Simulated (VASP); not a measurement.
The system is HgSe.

```
CELL_PARAMETERS angstrom
4.27283 0.00000 0.00000
-2.13641 3.70038 0.00000
0.00000 0.00000 9.79874
ATOMIC_POSITIONS crystal
Hg 0.33330 0.00000 0.33333
Hg 0.00000 0.33330 0.66667
Hg 0.66670 0.66670 0.00000
Se 0.21000 0.00000 0.83333
Se 0.00000 0.21000 0.16667
Se 0.79000 0.79000 0.50000
```

The cell was built by a generator and needn't be a form met in nature.

| Quantity | Value |
| --- | --- |
| Program | VASP 6.6.1 |
| Task | relaxation of cell and atoms |
| Functional | PBE |
| Potentials or basis | VASP PAW PBE potentials, release 64 (Hg, Se) |
| Cutoff | 600 eV |
| k mesh | 9 × 9 × 3 |
| Occupations | gaussian, width 0.03 eV |
| Spin | no spin polarisation |

At the start: pressure 2.5 GPa; volume 25.82 Å³/atom.

**Question.** Where does the relaxation end?

**Answer.** Over 22 steps the energy falls by 95.8 meV/atom and the volume is 24.77 Å³/atom (-4.1 %); space group P3_121 (No. 152, to 0.05 Å).

The path:
| step | energy change (eV) | largest force (eV/Å) | pressure (GPa) | volume (Å³) |
| --- | --- | --- | --- | --- |
| 1 | 0.0000 | 1.2043 | 2.46 | 154.93 |
| 2 | -0.3108 | 0.4207 | -2.14 | 163.94 |
| 3 | -0.3125 | 0.3743 | -2.45 | 164.72 |
| 4 | -0.4719 | 0.2715 | -1.33 | 157.62 |
| 5 | -0.5407 | 0.1926 | 0.50 | 150.06 |
| 6 | -0.5407 | 0.1909 | 0.59 | 149.77 |
| 7 | -0.5525 | 0.0923 | 0.04 | 150.63 |
| 8 | -0.5534 | 0.0583 | -0.17 | 150.96 |
| 9 | -0.5574 | 0.0631 | 0.02 | 150.37 |
| 10 | -0.5596 | 0.0883 | 0.25 | 149.61 |
| 11 | -0.5625 | 0.0847 | -0.17 | 150.54 |
| 12 | -0.5626 | 0.0838 | -0.27 | 150.76 |
| 13 | -0.5651 | 0.0653 | -0.18 | 150.45 |
| 14 | -0.5680 | 0.0405 | -0.03 | 149.80 |
| 15 | -0.5650 | 0.0684 | 0.31 | 148.49 |
| 16 | -0.5684 | 0.0474 | 0.05 | 149.48 |
| 17 | -0.5712 | 0.0397 | -0.01 | 149.44 |
| 18 | -0.5737 | 0.0280 | -0.12 | 149.38 |
| 19 | -0.5740 | 0.0305 | -0.15 | 149.35 |
| 20 | -0.5742 | 0.0277 | 0.26 | 148.09 |
| 21 | -0.5745 | 0.0270 | 0.07 | 148.66 |
| 22 | -0.5749 | 0.0092 | 0.02 | 148.64 |

Final structure:
```cif
data_structure
_symmetry_space_group_name_H-M 'P 1'
_symmetry_Int_Tables_number 1
_cell_length_a 4.1195
_cell_length_b 4.1195
_cell_length_c 10.1142
_cell_angle_alpha 90.000
_cell_angle_beta 90.000
_cell_angle_gamma 120.000
_cell_volume 148.64
loop_
_atom_site_label
_atom_site_type_symbol
_atom_site_fract_x
_atom_site_fract_y
_atom_site_fract_z
_atom_site_occupancy
Hg1 Hg 0.35561 0.00000 0.33333 1
Hg2 Hg 0.00000 0.35561 0.66667 1
Hg3 Hg 0.64439 0.64439 0.00000 1
Se1 Se 0.27219 0.00000 0.83333 1
Se2 Se 0.00000 0.27219 0.16667 1
Se3 Se 0.72781 0.72781 0.50000 1
```

The PBE cell relaxation behind this (6 atoms in its input) took 13 min (wall time) on 2 MPI ranks of AMD EPYC 9R14 (Zen 4). The command was `mpirun -np 2 vasp_std > vasp.out`. The host was shared, so the time is rough.
